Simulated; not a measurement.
# Ta3RhN4: a bulk modulus from differences

The cell was found from a structure generator's guess, not taken from experiment.

Level of theory: DFT PBE, scalar-relativistic, plane waves, PAW. The final run on the 8-atom cell used 420 eV, a Γ-centred 10×10×4 mesh, 0.10 eV smearing and no spin polarisation.

Space group P4/mmm (No. 123). a = 2.990 Å, b = 2.990 Å, c = 10.047 Å, α = 90.00°, β = 90.00°, γ = 90.00°
```tsv
atom	site	symmetry	x	y	z
Ta	2h	4mm	0.5000	0.5000	0.7955
Ta	1b	4/mmm	0.0000	0.0000	0.5000
Rh	1a	4/mmm	0.0000	0.0000	0.0000
N	2g	4mm	0.0000	0.0000	0.2830
N	1c	4/mmm	0.5000	0.5000	0.0000
N	1d	4/mmm	0.5000	0.5000	0.5000
```

The cell was set to several volumes, with shape and atoms relaxed at each where symmetry leaves them free. Pressure is positive in compression, and energies count from the lowest row. No row has a gap on its mesh.

| row | V (Å³/atom) | P (GPa) | ΔE (meV/atom) |
| --- | --- | --- | --- |
| 1 | 9.877 | 45.71 | 174.3 |
| 2 | 10.214 | 32.01 | 93.3 |
| 3 | 10.551 | ? | ? |
| 4 | 10.887 | 9.05 | 9.2 |
| 5 | 11.224 | -0.02 | 0.0 |
| 6 | 11.561 | -7.73 | 8.4 |
| 7 | 11.898 | -14.18 | 31.8 |
| 8 | 12.347 | -21.07 | 81.7 |

Question: Find B = −V·ΔP/ΔV from rows 4 and 6 and from rows 1 and 2, and from the two its slope B′ and its value B0 at zero pressure.

Answer: Rows 4 and 6 give −(10.887 + 11.561)/2 × (-7.73 − (9.05))/(11.561 − 10.887) = 279.4 GPa at a mean pressure of 0.66 GPa. Rows 1 and 2 give −(9.877 + 10.214)/2 × (32.01 − (45.71))/(10.214 − 9.877) = 408.4 GPa at a mean pressure of 38.86 GPa. So B′ = (408.4 − 279.4)/(38.86 − (0.66)) = 3.38 and B0 = 279.4 − 3.38 × (0.66) = 277.2 GPa. A third-order Birch–Murnaghan fit to all the energies gives B0 = 276.3 GPa and B′ = 4.2.

Question: Estimate the pressure and energy of row 3.

Answer: From row 5, V0 = 11.224 × (1 + (-0.02)/277.2) = 11.223 Å³/atom. Murnaghan's form P = (B0/B′)·[(V0/V)^B′ − 1] gives (277.2/3.38) × [(11.223/10.551)^3.38 − 1] = 19.03 GPa; the computed pressure is 19.71 GPa, so the estimate is off by -0.68 GPa. The work of compression from row 4, with the mean of the two pressures, gives ΔE = 9.2 + (19.03 + 9.05)/2 × (10.887 − 10.551)/160.2 × 1000 = 38.6 meV/atom (1 eV/Å³ = 160.2 GPa); the computed value is 39.2 meV/atom.

These runs have no spin–orbit coupling, which can matter for Ta. All volumes keep the k mesh of the relaxed cell. A later test with randomly moved atoms came back to the same energy, though modes that don't fit the test's cell weren't probed.

Wall-clock times with 8 atoms in the input, where recorded: PBE fixed-volume relaxation (7 runs), 58 to 90 s each; PBE cell relaxation (2 runs), 1.8 to 2.1 min each. They ran on one thread of Arm Neoverse V1. Launch command: `dft run input.yaml --threads 1 --pin off --max-ram 2560MiB --backend cpu --events-out ev --progress --plain --runs-dir out`. This isn't a like-for-like benchmark. The hosts were shared, so the times are rough. The program was a development build.
